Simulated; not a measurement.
**Polymorphs of Tb3SiTe**

Computed with DFT PBE, scalar-relativistic, plane waves, PAW, and for the lanthanide a 4f-in-core norm-conserving potential. Settings: cutoff 690 eV, Γ-centred meshes spaced at most about 0.3 Å⁻¹, and about 0.25 Å⁻¹ or finer for metals (2π included), Gaussian smearing. No spin polarisation.

The zero of energy is the elements' standard structures at the same level; no fitted shifts are applied.

These are static total energies at zero pressure. Larger cells and other orderings weren't all tried, so the list isn't exhaustive. Spin–orbit coupling, which can matter for Te, is left out. The reference form of Te is held partly by dispersion forces, which this level lacks.

Invented guesses were relaxed alike, and ends that match in structure were merged. ΔE counts from the first row. Coordination counts Si or Te atoms around Tb (for each partner element, those within 1.25 times its shortest distance or 1.15 times the sum of covalent radii, where it is the nearest in units of that sum or under 1.3; a plus sign parts groups by distance over the sum of covalent radii; a slash parts the counts of unlike sites). The ends were matched against large subsets of the Crystallography Open Database and the Materials Project, so a missing match doesn't prove that a structure is unreported.

```
#         reached from             type and space group  atoms  Å³/atom  coordination  ΔE (meV/atom)  gap on mesh (eV)  in databases
1          random cell                    P4mm (No. 99)      5     32.6      Tb 4/2+4              0              0.00      no match
2  Yb3SnO type (Pm-3m)  antiperovskite, Pm-3m (No. 221)      5     30.9        Tb 2+4             69              0.00      no match
3  Nd3InN type (Pm-3m)  antiperovskite, Pm-3m (No. 221)      5     34.7        Tb 2+4            649              0.00      no match
```

The lowest: Space group P4mm (No. 99), tetragonal, a = 5.379 Å, c = 5.640 Å. Tb on a site of symmetry 4mm is surrounded by 1 Si at 2.73 Å, 1 Si at 2.91 Å, 4 Tb at 3.56 Å and 4 Te at 3.85 Å; around Tb on a site of symmetry 2mm lie 2 Si at 2.75 Å and 2 Te at 3.19 Å; Si has 6 Tb at 2.73–2.91 Å; around Te lie 4 Tb at 3.19 Å. Its energy over the elements is −0.44 eV/atom. A negative formation energy is needed for stability but isn't enough: competing phases decide. An observed structure of this formula, if there is one, may be missing.

```cif
data_structure
_symmetry_space_group_name_H-M 'P 1'
_symmetry_Int_Tables_number 1
_cell_length_a 5.3791
_cell_length_b 5.3791
_cell_length_c 5.6398
_cell_angle_alpha 90.000
_cell_angle_beta 90.000
_cell_angle_gamma 90.000
_cell_volume 163.19
loop_
_atom_site_label
_atom_site_type_symbol
_atom_site_fract_x
_atom_site_fract_y
_atom_site_fract_z
_atom_site_occupancy
Tb1 Tb 0.50000 0.50000 0.74873 1
Tb2 Tb 0.50000 0.00000 0.33584 1
Tb3 Tb 0.00000 0.50000 0.33584 1
Si1 Si 0.50000 0.50000 0.23341 1
Te1 Te 0.00000 0.00000 0.63881 1
```

The second: Space group Pm-3m (No. 221), cubic, a = 5.365 Å. Tb has 2 Si at 2.68 Å, 4 Te at 3.79 Å and 8 Tb at 3.79 Å; Si is surrounded by 6 Tb at 2.68 Å; around Te lie 12 Tb at 3.79 Å. Counting Si or Te atoms around Tb, the first has Tb 4/2+4 and the second has Tb 2+4. Cells relaxed within their symmetry can be saddle points.

Space group Pm-3m (No. 221). a = 5.365 Å, b = 5.365 Å, c = 5.365 Å, α = 90.00°, β = 90.00°, γ = 90.00°
```
atom  site  symmetry       x       y       z
  Tb    3c    4/mm.m  0.5000  0.0000  0.5000
  Si    1b      m-3m  0.5000  0.5000  0.5000
  Te    1a      m-3m  0.0000  0.0000  0.0000
```

Some candidate types were left out of the draw beforehand, so a known form may be missing.

The lanthanide is trivalent by construction, without f bands, f moments or other valences. The reference runs of the other elements, and any phases without the lanthanide, used 420 eV, which shifts energies against them by under 10 meV/atom. The lanthanide's reference is the lowest of its hcp, dhcp and fcc cells.
